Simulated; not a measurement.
## Settings compared: BeNi

Run with:

```bash
dft run input.yaml --threads 1 --pin off --max-ram 2560MiB --backend cpu --events-out ev --progress --plain --runs-dir out
```

Input:

```yaml
crystal:
  lattice:
    - [2.65925, 0.0, 0.0]
    - [0.0, 2.65925, 0.0]
    - [0.0, 0.0, 2.65925]
  atoms:
    - { symbol: Be, position: [0.0, 0.0, 0.0] }
    - { symbol: Ni, position: [0.5, 0.5, 0.5] }
  symmetry: { tolerance: 0.0003 }
kpoints:
  mp_grid: { grid: [7, 7, 7], shift: [0, 0, 0] }
magnetization:
  spin_polarized: false
scf:
  occupations: { method: fermi_dirac }
hamiltonian:
  pseudopotentials: { kind: paw }
  xc: pbe
basis:
  ecutwfc: 420
output:
  forces: true
  stress: true
  eigenvalues: true
relax:
  max_steps: 40
  cell: {}
```

Origin of the cell: a known structure type with other elements, at an estimated volume, so it need not be a known compound.

The smearing width isn't typed, so it takes its default of 0.1 eV.

Output of this run (shortened):

```
SCF iter   1: F=—  HF=-5933.401975 eV  Δρ=1.87e-3  dr2=3.05e-4
SCF iter   2: F=—  HF=-5933.402094 eV  Δρ=9.05e-4  dr2=6.26e-5
SCF iter   3: F=—  HF=-5933.402144 eV  Δρ=1.88e-4  dr2=4.41e-6
SCF iter   4: F=-5933.402144 eV  HF=-5933.402144 eV  Δρ=2.37e-5  dr2=1.96e-8
SCF iter   5: F=-5933.402144 eV  HF=-5933.402144 eV  Δρ=1.14e-5  dr2=1.33e-8
SCF iter   6: F=-5933.402144 eV  HF=-5933.402144 eV  Δρ=3.52e-6  dr2=1.33e-9
relax step   1: F+E_penalty+E_count = -5933.402144 eV  Δ(F+E_penalty+E_count) = +0.000e0 eV  max|allowed force component| = 0.0 eV/Å  Δτ_max = 0.0000 Å  P = -8.772 GPa  Ω = 18.805 Å³  (6 SCF […]
relax step   2: F+E_penalty+E_count = -5933.424402 eV  Δ(F+E_penalty+E_count) = -2.226e-2 eV  max|allowed force component| = 0.0 eV/Å  Δτ_max = 0.0000 Å  P = -4.304 GPa  Ω = 18.268 Å³  energy […]
relax step   3: F+E_penalty+E_count = -5933.430631 eV  Δ(F+E_penalty+E_count) = -6.229e-3 eV  max|allowed force component| = 0.0 eV/Å  Δτ_max = 0.0000 Å  P = +0.416 GPa  Ω = 17.778 Å³  energy […]
relax step   4: F+E_penalty+E_count = -5933.430673 eV  Δ(F+E_penalty+E_count) = -4.205e-5 eV  max|allowed force component| = 0.0 eV/Å  Δτ_max = 0.0000 Å  P = -0.017 GPa  Ω = 17.820 Å³  energy […]
relax step   5: F+E_penalty+E_count = -5933.430427 eV  Δ(F+E_penalty+E_count) = +2.460e-4 eV  max|allowed force component| = 0.0 eV/Å  Δτ_max = 0.0000 Å  P = -0.008 GPa  Ω = 17.820 Å³  stress off target by 7.71e-3 GPa […]
SCF 5 converged in 6 iterations: F = -5933.430427 eV  dr2 = 7.54e-14
basis re-selected at this cell: Δ(F+E_penalty+E_count) = +2.460e-4 eV, ΔP = +0.009 GPa vs the last step (what re-selecting the basis moved, of the pressure what is left beyond the Pulay corre […]
SCF converged after 6 iterations
Free energy (F): -5933.430427 eV
Harris-Foulkes:  -5933.430427 eV  (|F-HF|=0.00e0)
Internal energy: -5933.400136 eV  (E = F + TS)
E sigma→0 (E₀):  -5933.415282 eV
Entropy (-TS):   -0.030291 eV (-15.146 meV/atom)
Fermi energy:    14.883130 eV
--- Per-component energies (eV) ---
  E_band       = -332.442153
  E_kinetic    = 305.265276
  E_local      = -4098.288387  (includes V_loc(G=0)·N_el)
  E_nonlocal   = 638.855281
  E_hartree    = 1740.004768
  E_xc         = -105.614331
  E_vxc        = -131.558953  (∫ρ·V_xc dr)
  E_paw        = -1689.215106  (= ΣΔE_a)
  E_vpaw       = -526.725422  (= ΣTr[D̂ρ^β])
  E_aug_tail   = 0.000535  (compensation charges beyond the density's cutoff)
  E_ewald      = -2724.408171
  E_smearing   = -0.030291  (= −TS)
  Σ components = -5933.430427   (vs F -5933.430427, Δ=0.00e0)
--- Forces (eV/Å), atoms counted from 1 ---
  atom   1  Be     0.000000    -0.000000     0.000000
  atom   2  Ni    -0.000000    -0.000000     0.000000
  max |Σ_I F_I| component: 0.0 eV/Å
--- Stress (GPa, compression-positive) ---
       -0.007707       0.000000      -0.000000
       -0.000000      -0.007707      -0.000000
        0.000000      -0.000000      -0.007707
  P = ⅓ Tr σ = -0.0077 GPa (-0.077 kbar)
--- Relaxed structure (4 steps of the walk, 4 accepted, 1 SCFs on fresh bases) ---
  F+E_penalty+E_count = -5933.430427 eV   max|allowed force component| = 0.0 eV/Å   (the final SCF, on the basis selected at the relaxed cell)
  cell:  # Å, volume = 17.8202 Å³
    - [2.611984, 0.0, 0.0]
    - [0.0, 2.611984, 0.0]
    - [0.0, 0.0, 2.611984]
  atoms:
    - { symbol: Be, position: [0.0, 0.0, 0.0] }
    - { symbol: Ni, position: [0.5, 0.5, 0.5] }
```

The same input was run again with these changes:

1. `kpoints.mp_grid.shift` [0, 0, 0] → [0.5, 0.5, 0.5]; `kpoints.mp_grid.grid` [7, 7, 7] → [4, 4, 4]; `scf.lower_state_search` default → standard
2. `magnetization` { spin_polarized: false } → { spin_polarized: true } (starts: random); typed moments: Be1 -4, Ni2 0.5
3. `crystal.symmetry` { tolerance: 0.0003 } → { detect: false }
4. `kpoints.mp_grid.shift` [0, 0, 0] → [0.5, 0.5, 0.5]; `scf.initial_density.chi_scale` default → 0.1; `accuracy` default → medium

```json
{"run": "base", "end": "converged", "SCF iterations": "30", "volume (Å³/atom)": "8.91", "max force component (eV/Å)": "0.000", "gap on mesh (eV)": "none", "moment (μB)": "–", "ΔE(σ→0) (meV/atom)": "0"}
{"run": "1", "end": "converged", "SCF iterations": "36", "volume (Å³/atom)": "8.90", "max force component (eV/Å)": "0.000", "gap on mesh (eV)": "–", "moment (μB)": "–", "ΔE(σ→0) (meV/atom)": "12.74"}
{"run": "2", "end": "converged", "SCF iterations": "47", "volume (Å³/atom)": "8.91", "max force component (eV/Å)": "0.000", "gap on mesh (eV)": "none", "moment (μB)": "0.00", "ΔE(σ→0) (meV/atom)": "0.00"}
{"run": "3", "end": "converged", "SCF iterations": "30", "volume (Å³/atom)": "8.91", "max force component (eV/Å)": "0.003", "gap on mesh (eV)": "none", "moment (μB)": "–", "ΔE(σ→0) (meV/atom)": "0.00"}
{"run": "4", "end": "converged", "SCF iterations": "30", "volume (Å³/atom)": "8.92", "max force component (eV/Å)": "0.000", "gap on mesh (eV)": "none", "moment (μB)": "–", "ΔE(σ→0) (meV/atom)": "-0.59"}
```

Energies are compared only where functional, datasets, charge and starting cell are the same.

Not properties of the system: run 1 (too coarse or loose: `kpoints.mp_grid.grid` = [4, 4, 4]).

Caveats of the base run: no spin polarisation, so a magnetic state may lie lower; the k mesh is coarse if the cell is a metal; the relaxation held the start's symmetry, so the end may be a saddle point.

Run 1: the end state was compared with a single point and may differ.
Run 2: a starting moment was lost; no moments, though an odd count or open d shells may carry them.
Run 3: the displaced walk ended near the symmetry of the start; the program displaced the start to leave a saddle point.

Time of the base run: 5.8 s on 1 thread of Arm Neoverse N1 (shared host), peak memory 0.27 GiB, from the program's own first density.
